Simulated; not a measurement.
# LaCoO3 (perovskite): equation of state

An exercise on one series of results from a longer session: the logs are not shown, and one member is left open.

Method: DFT PBE+U (U_eff = 3.3 eV on Co 3d), scalar-relativistic, plane waves, PAW.

1 further run of the same task is left out (it didn't finish).

## The structure to begin with

It takes space group Pm-3m (No. 221, cubic). Conventional cell: a = 3.878 Å, b = 3.878 Å, c = 3.878 Å, α = 90.00°, β = 90.00°, γ = 90.00°. La (site symmetry m-3m) is surrounded by 12 O at 2.74 Å. Co (site symmetry m-3m) has 6 O at 1.94 Å as nearest neighbours. O (site symmetry 4/mmm) is surrounded by 2 Co at 1.94 Å and 4 La at 2.74 Å.

As a file:

```xyz
5
Lattice="3.8777 0.0000 0.0000 0.0000 3.8777 0.0000 0.0000 0.0000 3.8777" Properties=species:S:1:pos:R:3 pbc="T T T"
La    0.0000    0.0000    0.0000
Co    1.9388    1.9388    1.9388
O     0.0000    1.9388    1.9388
O     1.9388    1.9388    0.0000
O     1.9388    0.0000    1.9388
```

This cell comes from an earlier session at PBE+U (U_eff = 3.3 eV on Co 3d): 11.661 Å³/atom at 0.00 GPa, on a 6×6×6 mesh.

Volume factors to run: 0.980, 1.020, 0.960, 1.040, 1.070, 1.100, 0.945.

The first run:

The input, input.yaml:

```yaml
crystal:
  lattice:
    - [3.8516654148, 0.0, 0.0]
    - [0.0, 3.8516654148, 0.0]
    - [0.0, 0.0, 3.8516654148]
  atoms:
    - { symbol: La, position: [0.0, 0.0, 0.0] }
    - { symbol: Co, position: [0.5, 0.5, 0.5], spin: 2.12 }
    - { symbol: O, position: [0.0, 0.5, 0.5] }
    - { symbol: O, position: [0.5, 0.5, 0.0] }
    - { symbol: O, position: [0.5, 0.0, 0.5] }
basis:
  ecutwfc: 420
  ecutrho_ratio: 4
kpoints:
  mp_grid: { grid: [6, 6, 6] }
hamiltonian:
  xc: pbe
  hubbard:
    sites:
      - { species: Co, l: d, u_eff: 3.3, starting_ns: start.occupation_matrices }
    ns_hold: { iters: 6 }
scf:
  occupations: { method: gaussian, width: 0.05 }
  lower_state_search: "off"
output:
  forces: true
  stress: true
  eigenvalues: true
  populations: true
  hubbard: { sites: [{ species: La, l: f }, { species: Co, l: d }] }
magnetization:
  spin_polarized: true
```

start.occupation_matrices holds the open shells' occupation matrices from the neighbouring geometry.

Run with:

```bash
> dft run input.yaml --threads 4 --pin off --max-ram 8192MiB --backend cpu --events-out ev --progress --plain --runs-dir out
```

Steps of the session up to this table: Volume × 0.980; Volume × 1.020; Volume × 0.960; At 1.040 of the relaxed volume; At 1.070 of the relaxed volume; At 1.100 of the relaxed volume; At 0.945 of the relaxed volume.

One table of the session follows, with a row left open; its other results are not shown here.

It belongs to the step «The fit». 

```
volume (Å³/atom)  energy (meV/atom)  pressure (GPa)  moment of atom 2 (μB)
          11.020              20.76           11.00                   1.87
          11.195                  ?               ?                      ?
          11.428               2.45            3.60                   1.91
          11.661               0.00            0.00                   1.93
          11.895               2.26           -3.22                   1.95
          12.128               9.12           -6.08                   1.97
          12.478              26.58           -9.81                   2.00
          12.828              51.58          -12.94                   2.04
```

Q: Estimate the row for volume (Å³/atom) = 11.195 from the others.

Worked estimate for «energy (meV/atom)». A straight line through the neighbours (11.020, 20.76) and (11.428, 2.45) gives 20.76 + (2.45 − 20.76) × (11.195 − 11.020) / (11.428 − 11.020) = 12.91; a parabola fitted to 3 rows on both sides gives 10.72.

As computed: energy (meV/atom): 10.55; pressure (GPa): 7.65; moment of atom 2 (μB): 1.89. In «energy (meV/atom)» the line misses by +2.36 and the parabola by +0.17.

Limits of these values: Warnings in the runs' records: filled band counts differ across k points, symmetry narrowed by occupation matrices, stability check not made.

Time and hardware: 8 of the runs behind this (inputs of 5 atoms) took 5.7 to 19 s of wall time each (median 6.6 s), on 4 threads of Intel Xeon 6975P-C (Granite Rapids). The hosts were shared, and the program was a development build.
